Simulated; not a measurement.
Computed with DFT PBE, scalar-relativistic, plane waves, PAW. Cutoff 420 eV, Γ-centred meshes of about 0.25 Å⁻¹ or finer for metals and 0.3 Å⁻¹ for insulators (2π included), Gaussian smearing. No spin polarisation.

This relaxed Sc₂Ga₃N₃ cell comes from a structure search over trial cells.

```xyz
8
Lattice="3.3131 0.0000 0.0000 -1.6566 2.8693 0.0000 0.0000 0.0000 12.1204" Properties=species:S:1:pos:R:3 pbc="T T T"
Sc    0.0000    1.9128    1.3126
Sc    1.6566    0.9564   10.8078
Ga    1.6566    0.9564    4.1801
Ga    0.0000    1.9128    7.9403
Ga    0.0000    0.0000    6.0602
N     1.6566    0.9564    2.3858
N     0.0000    1.9128    9.7347
N     0.0000    0.0000    0.0000
```

**Question.** Is it a true minimum?

**Answer.** As far as tested, yes. The phonons on a 3×3×1 q mesh of the computed 8-atom cell show no imaginary mode. (Phonon run: 12×12×4 k mesh, Gaussian smearing of 0.10 eV.) After random moves of the atoms it relaxes back. The optical modes at Γ run from 54 to 779 cm⁻¹. Sc has 6 N at 2.19–2.32 Å; around Ga on a site of symmetry 3m lie 1 N at 1.79 Å and 3 Ga at 2.68 Å; around Ga on a site of symmetry -3m lie 6 Ga at 2.68 Å and 6 Ga at 3.31 Å; around N on a site of symmetry 3m lie 1 Ga at 1.79 Å and 3 Sc at 2.19 Å; 1 more site not described.

Phonons of metals hang on the k mesh and the smearing.

Wall time of the runs, where recorded: PBE cell relaxation (8 atoms), 63 s on one thread; PBE phonon run, 12 min on 3 threads. They ran on AMD EPYC 9R45 (Zen 5). Launch command of the longer: `dft run input.yaml --threads 3 --pin off --max-ram 7680MiB --backend cpu --events-out ev --progress --plain --runs-dir out`. Each time covers all that its run computed. The hosts were shared, and the program was a development build.
